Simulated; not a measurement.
Here is an unrelaxed guess for LuHO.

```cif
data_structure
_symmetry_space_group_name_H-M 'P-6m2'
_symmetry_Int_Tables_number 187
_cell_length_a 4.0403
_cell_length_b 4.0403
_cell_length_c 3.8059
_cell_angle_alpha 90.000
_cell_angle_beta 90.000
_cell_angle_gamma 120.000
_cell_volume 53.80
loop_
_atom_site_label
_atom_site_type_symbol
_atom_site_symmetry_multiplicity
_atom_site_Wyckoff_symbol
_atom_site_fract_x
_atom_site_fract_y
_atom_site_fract_z
_atom_site_occupancy
Lu1 Lu 1 b 0.00000 0.00000 0.50000 1
H1 H 1 e 0.66667 0.33333 0.00000 1
O1 O 1 f 0.66667 0.33333 0.50000 1
```

All numbers below come from DFT PBE, scalar-relativistic, plane waves, PAW. Cutoff 420 eV; k points 6×6×4 on the computed 3-atom cell (Γ-centred); Gaussian smearing, width 0.10 eV; no spin polarisation.

The zero of energy is the elements' standard structures at the same level (H₂, O₂ as molecules); no fitted shifts are applied.

Problem. What does a single point on this coarse mesh give?

Solution. The pressure is -12.7 GPa (the mean over three directions, positive in compression), the largest force is 0.00 eV/Å (symmetry fixes the atoms), and the energy is −0.83 eV/atom against the elements. The shortest distance is 1.90 Å.

Problem. Is it a good guess?

Solution. A rough one: relaxing gains about 0.40 eV/atom (the start's value is from the coarse mesh, so the gain is rough) in 17 ionic steps and ends at −1.23 eV/atom on the finer mesh. The symmetry stays P-6m2 (No. 187). The volume per atom grows by 0.6 %, from 17.9 to 18.0 Å³. The shortest distance goes from 1.90 Å (H–O) to 2.08 Å (Lu–O). The ratio c/a of the conventional cell changes by a factor of 1.41. Conventional cell: a = 3.611 Å, c = 4.795 Å. Around Lu lie 3 O at 2.08 Å; H is surrounded by 2 O at 2.40 Å (long contacts); O is surrounded by 3 Lu at 2.08 Å and 2 H at 2.40 Å.

The last run used a 12×12×10 mesh (in the run's order of axes) for its 3-atom cell and Gaussian smearing of 0.10 eV. No dispersion correction is applied, so the spacing and binding between layers, chains or molecules are poorly described. With hydrogen, zero-point motion can shift formation energies by some tens of meV/atom. The relaxation can't lower the symmetry of the start, and the grade says only how near the guess is to its own end. A structure relaxed within its symmetry needn't be a true minimum.

Wall times with 3 atoms in the input, where recorded: PBE single point, 2.8 s; PBE cell relaxation (2 runs), 49 to 56 s each. They ran on one thread of Arm Neoverse V1. Launch command: `dft run input.yaml --threads 1 --pin off --max-ram 2048MiB --backend cpu --events-out ev --progress --plain --runs-dir out`. The times give a sense of scale, and aren't a controlled comparison. The hosts were shared, and the program was a development build.
